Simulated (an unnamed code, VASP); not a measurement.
# Ti (free-standing triangular Ti monolayer, spacing 2.904 A) in two plane-wave programs

Wanted: the spread between two codes on one cell, functional and k mesh. The cell is taken from a series of runs on this material, whose earlier steps may have relaxed, scaled, displaced or heated it; both programs get it as it stands.

Method: plane waves, with VASP 6.6.1 beside it; PBE, in the unnamed code.

### Step 1. The structure

The cell holds 1 atom: 1 Ti. Its edges and angles: a = 2.904 Å, b = 2.904 Å, c = 14.000 Å, α = 90.0°, β = 90.0°, γ = 120.0°. As first built, before any earlier steps moved the atoms or strained the cell (in the runner's words): model lattice. Vacuum lies along c.

### Step 2. The unnamed code: single point, PBE, pair 1

The unnamed code runs on its default PAW (the set named soft_2) files.

A single point takes one fixed geometry, so differences don't come from the geometry; what else differs is listed under the comparison.

input.yaml reads:

```yaml
crystal:
  lattice:
    - [2.904, 0.0, 0.0]
    - [-1.452, 2.514938, 0.0]
    - [0.0, 0.0, 14.0]
  atoms:
    - { symbol: Ti, position: [0.0, 0.0, 0.5], spin: 1.817 }
magnetization:
  spin_polarized: true
  initial_magnetization: 1.817
  spin_locking: { lock_magnetization: hard }
kpoints:
  mp_grid: { grid: [21, 21, 1] }
hamiltonian:
  xc: pbe
scf:
  occupations: { method: fermi_dirac, width: 0.1 }
  max_iter: 120
  convergence: { dr2_threshold: 1.0e-08 }
basis:
  ecutwfc: 420.0
```

Run with:

```sh
$ dft run input.yaml --threads 1 --pin off --max-ram 3072MiB --backend cpu --events-out ev --progress --plain --runs-dir out
```

Numbers of over 12 decimals in the logs are rounded to 6 here.

The program printed:

```text
Engine: dft, aarch64-unknown-linux-gnu
Pseudopotentials: kind: paw
Pseudopotential: Ti, paw, valence charge 12, recommended cutoff 420 eV (normal), Ti.paw
Functional definition: PBE
  parameter kappa = 0.804
  parameter beta = 0.066725
  exchange = pbe_x(kappa = kappa, mu = beta*pi^2/3)
  correlation = pbe_c(beta = beta)
Crystal: 1 atoms, lattice volume = 102.247 Å³
Basis set: ecut = 420 eV, 2015 PW (Γ)
Bands: 11, of which v1, the nominal top of the filled ones, is band 6 counted from 1 (5 counted from 0)
Symmetry: 24 space group operations
Space group: P6/mmm (ITA 191), of the structure as read, at distance tolerance 4.7e-5 Å
Magnetic group: BNS 191.233 (UNI 1463), of the structure as read, at distance tolerance 4.7e-5 Å
k-points: 48 of 441
Non-local potential: Ti, projectors of the file, l = 0: 3, l = 1: 2, l = 2: 3, l = 3: 1
PAW form: soft (Blöchl's): semilocal exchange-correlation on the pseudo side does not see the compensation charge
PAW one-centre angular grid: Ti, 590 points (default); XC on 64 Gauss nodes
Initial density: superposition of atomic densities (neutral atoms: chi_scale 0, normalization atom)
Starting moments: Σ|m| = 1.817 μB on 1 of 1 site
Initial wavefunctions: pseudopotential atomic-orbital guess
Functional: x = pbe(κ = 0.804, μ = 0.219515), c = pbe(β = 0.066725)
SCF iter   1: F=—  HF=-2497.812050 eV  |F-HF|=—  |Δ(HF+E_count)|=         —  Δρ=1.81e-2 (↑1.81e-2 ↓1.44e-2)  dr2=1.29e0  dr2_m=1.31e-1  M=1.817 μB ∫|m|=1.817 μB  β_m=0.30  ethr=3.10e-3  ⟨swp⟩=5.9  Hψ=6782  notcnv=0
preconditioner: auto → LDOS  [metal: Δε(μ)=0.027 eV  Ē_g=3.615 eV  σ=0.100 eV  W_gap=0.07  n_scr=8 (ndim 8)  ℏωp=7.3 eV  f_vac=0.615  D(μ)=2.16/eV (n_scr^D=8)]
spin=Collinear: LDOS preconditioning applied to the charge; magnetization (m = ρ↑ − ρ↓) channel mixes plain (no charge-response kernel on spin).
SCF iter   2: F=—  HF=-2497.737888 eV  |F-HF|=—  |Δ(HF+E_count)|=   7.42e-2  Δρ=1.28e-2 (↑1.28e-2 ↓1.06e-2)  dr2=6.58e-1  dr2_m=7.52e-2  M=1.817 μB ∫|m|=1.817 μB  β_m=0.65  ethr=3.10e-3  ⟨swp⟩=1.9  Hψ=2061  notcnv=0
SCF iter   3: F=—  HF=-2497.671305 eV  |F-HF|=—  |Δ(HF+E_count)|=   6.66e-2  Δρ=2.33e-3 (↑2.33e-3 ↓2.25e-3)  dr2=1.16e-2  dr2_m=1.63e-3  M=1.817 μB ∫|m|=1.817 μB  β_m=0.82  ethr=3.10e-3  ⟨swp⟩=2.1  Hψ=1734  notcnv=0
SCF iter   4: F=—  HF=-2497.693359 eV  |F-HF|=—  |Δ(HF+E_count)|=   2.21e-2  Δρ=6.58e-4 (↑6.58e-4 ↓4.02e-4)  dr2=5.75e-4  dr2_m=1.44e-4  M=1.817 μB ∫|m|=1.817 μB  β_m=0.89  ethr=9.70e-5  ⟨swp⟩=2.7  Hψ=2311  notcnv=0
SCF iter   5: F=—  HF=-2497.694602 eV  |F-HF|=—  |Δ(HF+E_count)|=   1.24e-3  Δρ=3.28e-4 (↑3.28e-4 ↓1.62e-4)  dr2=1.26e-4  dr2_m=2.92e-5  M=1.817 μB ∫|m|=1.817 μB  β_m=0.85  ethr=4.79e-6  ⟨swp⟩=2.4  Hψ=1874  notcnv=0
SCF iter   6: F=—  HF=-2497.694645 eV  |F-HF|=—  |Δ(HF+E_count)|=   4.35e-5  Δρ=1.03e-4 (↑1.03e-4 ↓8.18e-5)  dr2=6.65e-6  dr2_m=5.09e-6  M=1.817 μB ∫|m|=1.817 μB  β_m=0.92  ethr=1.05e-6  ⟨swp⟩=2.9  Hψ=1900  notcnv=0
SCF iter   7: F=—  HF=-2497.694677 eV  |F-HF|=—  |Δ(HF+E_count)|=   3.21e-5  Δρ=2.85e-5 (↑2.85e-5 ↓1.42e-5)  dr2=4.44e-7  dr2_m=3.35e-7  M=1.817 μB ∫|m|=1.817 μB  β_m=0.96  ethr=5.54e-8  ⟨swp⟩=2.3  Hψ=1744  notcnv=0
SCF iter   8: F=—  HF=-2497.694678 eV  |F-HF|=—  |Δ(HF+E_count)|=   8.26e-7  Δρ=6.39e-6 (↑6.39e-6 ↓6.06e-6)  dr2=9.06e-8  dr2_m=9.67e-9  M=1.817 μB ∫|m|=1.817 μB  β_m=0.98  ethr=3.70e-9  ⟨swp⟩=2.1  Hψ=1578  notcnv=0
SCF iter   9: F=—  HF=-2497.694678 eV  |F-HF|=—  |Δ(HF+E_count)|=   3.11e-8  Δρ=1.27e-6 (↑1.27e-6 ↓9.09e-7)  dr2=1.40e-9  dr2_m=6.29e-10  M=1.817 μB ∫|m|=1.817 μB  β_m=0.99  ethr=7.55e-10  ⟨swp⟩=2.4  Hψ=1849  notcnv=0
SCF iter  10: F=-2497.694678 eV  HF=-2497.694678 eV  |F-HF|=5.00e-12  |Δ(HF+E_count)|=   2.91e-9  Δρ=2.34e-7 (↑2.18e-7 ↓2.34e-7)  dr2=1.09e-10  dr2_m=1.75e-11  M=1.817 μB ∫|m|=1.817 μB  ethr=1.17e-11  ⟨swp⟩=1.0  Hψ=3188  notcnv=0
SCF 1 converged in 10 iterations: F = -2497.694678 eV  dr2 = 1.09e-10
  greatest PAW one-centre occupation: 0.999 electrons in one spin orbital (limit 2), on the Ti atom at site 0 (counted from 0), in its partial waves of l = 0
SCF converged after 10 iterations
Stability checked in part: among states of this total moment the steps that led to this state did not find it unstable. No probe was made; neither looks for a lower state of another moment (fixed_total_moment; see scf.lower_state_search)
Magnetization: 1.8170 μB (6.9085 up, 5.0915 down)
Absolute magnetization: 1.8171 μB (∫|ρ↑−ρ↓|, with the PAW one-centre terms)
Spin contamination: 0.0010 ħ² per cell (⟨S²⟩ above its minimum at these occupations)
Per-site moments (μB) at R_I (Å): [(1.163321, 1.197900)]
Free energy (F): -2497.694678 eV
Harris-Foulkes:  -2497.694678 eV  (|F-HF|=5.00e-12)
Internal energy: -2497.612710 eV  (E = F + TS)
E sigma→0 (E₀):  -2497.653694 eV
Entropy (-TS):   -0.081968 eV (-81.968 meV/atom)
Fermi energy:    -0.910965 (↑ -0.909440, ↓ -0.912490) eV
--- Per-component energies (eV) ---
  E_band       = -329.586187
  E_kinetic    = 269.620011
  E_local      = -4103.351602  (includes V_loc(G=0)·N_el)
  E_nonlocal   = 10.347617
  E_hartree    = 1892.293038
  E_xc         = -95.138741
  E_vxc        = -118.795451  (∫ρ·V_xc dr)
  E_paw        = -1048.339421  (= ΣΔE_a)
  E_vpaw       = -171.992592  (= ΣTr[D̂ρ^β])
  E_aug_tail   = 0.000115  (compensation charges beyond the density's cutoff)
  E_ewald      = 576.956272
  E_smearing   = -0.081968  (= −TS)
  E_closure    = 0.000000  (closes the sum)
  Σ components = -2497.694678   (vs F -2497.694678, Δ=0.00e0)
```

It took 6.8 s on 1 thread of Arm Neoverse V1, shared host; peak memory 0.38 GiB.

### Step 3. VASP: single point, PBE, pair 1

The same cell, functional, mesh and smearing now go to VASP, with its own data sets.

Lines of VASP's logs that name or quote its potential files are left out.

INCAR reads:

```
SYSTEM = Ti
PREC = Accurate
ENCUT = 400
EDIFF = 1E-06
NELM = 200
ISMEAR = -1
SIGMA = 0.1
LREAL = .FALSE.
ALGO = Normal
GGA = PE
NBANDS = 13
ISPIN = 2
MAGMOM = 1.16
LASPH = .TRUE.
LMAXMIX = 4
LORBIT = 11
LWAVE = .FALSE.
LCHARG = .FALSE.
ISIF = 2
NUPDOWN = 1.817
GGA_COMPAT = .FALSE.
```

POSCAR reads:

```
Ti
1.0
    2.9040000000      0.0000000000      0.0000000000
   -1.4520000000      2.5149380000      0.0000000000
    0.0000000000      0.0000000000     14.0000000000
Ti
1
Direct
    0.0000000000      0.0000000000      0.5000000000
```

KPOINTS reads:

```
Automatic mesh
0
Gamma
21 21 1
0 0 0
```

Potentials, in the order of the species: Ti_sv (PBE family, release 64).

Run with:

```sh
$ mpirun -np 1 vasp_std
```

The program printed:

```text
[banner, memory and clock lines left out]
running    1 mpi-ranks, on    1 nodes
 distrk:  each k-point on    1 cores,    1 groups
 distr:  one band on    1 cores,    1 groups

 POSCAR found type information on POSCAR Ti
 POSCAR found :  1 types and       1 ions
 LDA part: xc-table for (Slater+PW92), standard interpolation
 POSCAR, INCAR and KPOINTS ok, starting setup
 FFT: planning ... GRIDC
 FFT: planning ... GRID_SOFT
 FFT: planning ... GRID
 WAVECAR not read
 entering main loop
       N       E                     dE             d eps       ncg     rms          rms(c)
DAV:   1     0.589788451407E+02    0.58979E+02   -0.59217E+03  3096   0.605E+02
DAV:   2     0.207069662555E+01   -0.56908E+02   -0.54320E+02  3093   0.186E+02
DAV:   3    -0.601141646316E+01   -0.80821E+01   -0.79410E+01  4215   0.545E+01
DAV:   4    -0.639198847046E+01   -0.38057E+00   -0.37991E+00  3100   0.112E+01
DAV:   5    -0.640283896995E+01   -0.10850E-01   -0.10849E-01  3408   0.176E+00    0.617E+00
DAV:   6    -0.572751055488E+01    0.67533E+00   -0.24590E+00  3054   0.152E+01    0.313E+00
DAV:   7    -0.566280902601E+01    0.64702E-01   -0.22645E-01  2804   0.318E+00    0.157E+00
DAV:   8    -0.564087962229E+01    0.21929E-01   -0.71672E-02  2761   0.163E+00    0.811E-01
DAV:   9    -0.570439880583E+01   -0.63519E-01   -0.32403E-02  2731   0.999E-01    0.409E-01
DAV:  10    -0.580596287209E+01   -0.10156E+00   -0.84316E-02  2724   0.100E+00    0.183E-01
DAV:  11    -0.585555801820E+01   -0.49595E-01   -0.72374E-02  2945   0.664E-01    0.108E-01
DAV:  12    -0.585813388252E+01   -0.25759E-02   -0.44412E-03  2616   0.304E-01    0.679E-02
DAV:  13    -0.585941833896E+01   -0.12845E-02   -0.10160E-03  2607   0.155E-01    0.345E-02
DAV:  14    -0.585996934332E+01   -0.55100E-03   -0.18298E-04  2716   0.899E-02    0.190E-02
[...]
DAV:  18    -0.586074567135E+01   -0.12418E-03   -0.26502E-05  2746   0.151E-02    0.383E-03
DAV:  19    -0.586091437158E+01   -0.16870E-03   -0.14267E-05  2814   0.124E-02    0.221E-03
DAV:  20    -0.586097114059E+01   -0.56769E-04   -0.57196E-06  2835   0.759E-03    0.747E-04
DAV:  21    -0.586097934785E+01   -0.82073E-05   -0.48143E-07  2547   0.321E-03    0.428E-04
DAV:  22    -0.586098910902E+01   -0.97612E-05   -0.14395E-07  2397   0.133E-03    0.209E-04
DAV:  23    -0.586099694766E+01   -0.78386E-05   -0.14426E-07  2528   0.113E-03    0.965E-05
DAV:  24    -0.586099862106E+01   -0.16734E-05   -0.34614E-08  2377   0.568E-04    0.518E-05
DAV:  25    -0.586099908560E+01   -0.46455E-06   -0.99948E-09  2209   0.252E-04
   1 F= -.58609991E+01 E0= -.58197408E+01  d E =-.825166E-01  mag=     1.8170
```

OUTCAR, selected parts (step 3):

```text
ion  position               nearest neighbor table
   1  0.000  0.000  0.500-

  LATTYP: Found a hexagonal cell.
 ALAT       =     2.9040000000
 C/A-ratio  =     4.8209366391

 Subroutine GETGRP returns: Found 24 space group operations
 (whereof 24 operations were pure point group operations)

The static configuration has the point symmetry D_6h.

 Found     48 irreducible k-points:

   k-points           NKPTS =     48   k-points in BZ     NKDIM =     48   number of bands    NBANDS=     13

   dimension x,y,z NGX =    20 NGY =   20 NGZ =   96
   dimension x,y,z NGXF=    40 NGYF=   40 NGZF=  192

   ENCUT  =  400.0 eV  29.40 Ry    5.42 a.u.   4.74  4.74 22.83*2*pi/ulx,y,z

   NELECT =      12.0000    total number of electrons

 k-points in reciprocal lattice and weights: Automatic mesh
   0.00000000  0.00000000  0.00000000       0.002
   0.04761905  0.00000000  0.00000000       0.014
   0.09523810  0.00000000  0.00000000       0.014
   0.14285714  0.00000000  0.00000000       0.014
   0.19047619  0.00000000  0.00000000       0.014
   0.23809524  0.00000000  0.00000000       0.014
   0.28571429  0.00000000  0.00000000       0.014
   0.33333333  0.00000000  0.00000000       0.014
   0.38095238  0.00000000  0.00000000       0.014
[...]
0.33333333  0.28571429  0.00000000       0.027
   0.33333333  0.33333333  0.00000000       0.005

 average (electrostatic) potential at core
       1 -82.8729

 E-fermi :  -1.7700

 spin component 1
 k-point     1 :       0.0000    0.0000    0.0000
  band No.  band energies     occupation
    ...
      3     -35.2320      1.00000
      4     -35.2320      1.00000
      5      -6.4316      1.00000
      6      -2.6034      0.99977
      7      -2.2161      0.98889
      8      -1.3408      0.01386
      9      -1.3408      0.01386
     10      -0.1183      0.00000
     11      -0.1183      0.00000
     12       1.6889      0.00000
    ...

 k-point     2 :       0.0476    0.0000    0.0000
  band No.  band energies     occupation
    ...
      3     -35.2435      1.00000
      4     -35.2346      1.00000
      5      -6.3639      1.00000
      6      -2.5723      0.99968
      7      -2.2312      0.99043
      8      -1.3850      0.02140
      9      -1.2971      0.00899
     10      -0.1296      0.00000
     11      -0.0933      0.00000
     12       1.7388      0.00000
    ...

 k-point     3 :       0.0952    0.0000    0.0000
  band No.  band energies     occupation
    ...
      3     -35.2767      1.00000
      4     -35.2422      1.00000
      5      -6.1632      1.00000
      6      -2.4820      0.99921
      7      -2.2785      0.99401
      8      -1.5075      0.06927
      9      -1.1678      0.00249
     10      -0.1620      0.00000
     11      -0.0078      0.00000
     12       1.8882      0.00000
    ...

 k-point     4 :       0.1429    0.0000    0.0000
  band No.  band energies     occupation
    ...
      3     -35.3287      1.00000
      4     -35.2541      1.00000
      5      -5.8402      1.00000
      6      -2.3599      0.99734
      7      -2.3440      0.99688
      8      -1.6777      0.28981
      9      -0.9591      0.00031
     10      -0.2124      0.00000
     11       0.1589      0.00000
     12       2.1370      0.00000
    ...

 k-point     5 :       0.1905    0.0000    0.0000
  band No.  band energies     occupation
    ...
      4     -35.2693      1.00000
      5      -5.4150      1.00000
      6      -2.4708      0.99912
      7      -2.2018      0.98719
      8      -1.8236      0.63722
      9      -0.6816      0.00002
     10      -0.2759      0.00000
     11       0.4239      0.00000
     12       2.4851      0.00000
     13       3.5720      0.00000

 k-point     6 :       0.2381    0.0000    0.0000
  band No.  band energies     occupation
    ...
      4     -35.2863      1.00000
      5      -4.9257      1.00000
      6      -2.5992      0.99976
      7      -2.1914      0.98581
      8      -1.7708      0.50881
      9      -0.3512      0.00000
     10      -0.3463      0.00000
     11       0.7932      0.00000
     12       2.9319      0.00000
     13       4.0925      0.00000

  Total       -1.3080271     -1.3080274     -0.0893409      0.0000000     -0.0000000      0.0000000
  in kB      -20.4962969    -20.4963006     -1.3999380      0.0000000     -0.0000000      0.0000000
  external PRESSURE =     -14.1308452 kB  Pullay stress =       0.0000000 kB

  energy-cutoff  :      400.00
  volume of cell :      102.25
      direct lattice vectors                 reciprocal lattice vectors
     2.904000000  0.000000000  0.000000000     0.344352617  0.198812058  0.000000000
    -1.452000000  2.514938000  0.000000000     0.000000000  0.397624116  0.000000000
     0.000000000  0.000000000 14.000000000     0.000000000  0.000000000  0.071428571

 POSITION                                       TOTAL-FORCE (eV/Angst)
 -----------------------------------------------------------------------------------
      0.00000      0.00000      7.00000        -0.000000      0.000000      0.000000
 -----------------------------------------------------------------------------------
    total drift:                               -0.000000      0.000000      0.000000

  FREE ENERGIE OF THE ION-ELECTRON SYSTEM (eV)
  ---------------------------------------------------
  free  energy   TOTEN  =        -5.8609990856 eV

  energy  without entropy=       -5.7784825194  energy(sigma->0) =       -5.81974080

 total charge
# of ion       s       p       d       tot
------------------------------------------
    1        2.237   6.038   1.875  10.150

 magnetization (x)
# of ion       s       p       d       tot
------------------------------------------
    1        0.016   0.062   1.020   1.097

[... 6 further parts left out ...]
```

### Step 4. Differences

Known differences besides the potentials themselves: VASP starts from the moments at which the unnamed code ended; the cutoff is 420 eV in the unnamed code and 400 eV in VASP; site moments are counted in spheres of each program's own size. Total energies have different zeros and are not compared.

Compared:

```tsv
quantity	unnamed code	VASP	difference
total moment, fixed by the input (μB)	1.82	1.82	0.00
moment on Ti1 (μB)	1.16	1.10	+0.07
```

Where the cell holds vacuum, a pressure given here is an average over it and none of the material.

### Step 5. The unnamed code: single point, PBE, pair 2

A single point takes one fixed geometry, so differences don't come from the geometry; what else differs is listed under the comparison.

The cell is taken from a series of runs on this material, whose earlier steps may have relaxed, scaled, displaced or heated it; both programs get it as it stands.

input.yaml, the sections that differ from step 2:

```yaml
crystal:
  lattice:
    - [2.904, 0.0, 0.0]
    - [-1.452, 2.514938, 0.0]
    - [0.0, 0.0, 14.0]
  atoms:
    - { symbol: Ti, position: [0.0, 0.0, 0.5], spin: 2.076 }
magnetization:
  spin_polarized: true
  initial_magnetization: 2.076
  spin_locking: { lock_magnetization: hard }
# kpoints, hamiltonian, scf, basis: as in step 2
```

Run with:

```sh
$ dft run input.yaml --threads 1 --pin off --max-ram 3072MiB --backend cpu --events-out ev --progress --plain --runs-dir out
```

The program printed:

```text
Warning: where an SCF of this run starts from atoms to list the orders of its open shells, Ti (site 0, from 0) starts with 2.00 μB on its 3d shell, in the place of the 2.08 μB that the deck gives it: its open shells can hold no more by Hund's first rule. To start from spheres of the given moment, type scf.initial_density.shell_occupations: []
[...]
Crystal: 1 atoms, lattice volume = 102.247 Å³
[...]
Magnetization: 2.0760 μB (7.0380 up, 4.9620 down)
Absolute magnetization: 2.0761 μB (∫|ρ↑−ρ↓|, with the PAW one-centre terms)
[...]
Per-site moments (μB) at R_I (Å): [(1.347449, 1.197900)]
Free energy (F): -2497.690634 eV
[...]
Internal energy: -2497.623971 eV  (E = F + TS)
E sigma→0 (E₀):  -2497.657302 eV
Entropy (-TS):   -0.066664 eV (-66.664 meV/atom)
Fermi energy:    -0.885998 (↑ -0.850298, ↓ -0.921699) eV
[...]
[key lines of the parts left out:]
SCF converged after 10 iterations
```

It took 6.8 s on 1 thread of Arm Neoverse V1, shared host; peak memory 0.38 GiB.

[end of part 1 of 2]

[Lines on the potential files, build, host, timing and source positions are cut from VASP's logs without a mark.]

[Logs are printed without paths, hosts, clocks, repeated set-up lines and the standing remarks that a program may print on its own settings, such as how far it seeks lower states.]

[Hosts, paths, dates, database ids (printed as entryN), source tags and the programs' standing remarks are cut or masked in the printed files.]

[VASP runs that did not converge can be left out without a line of their own.]
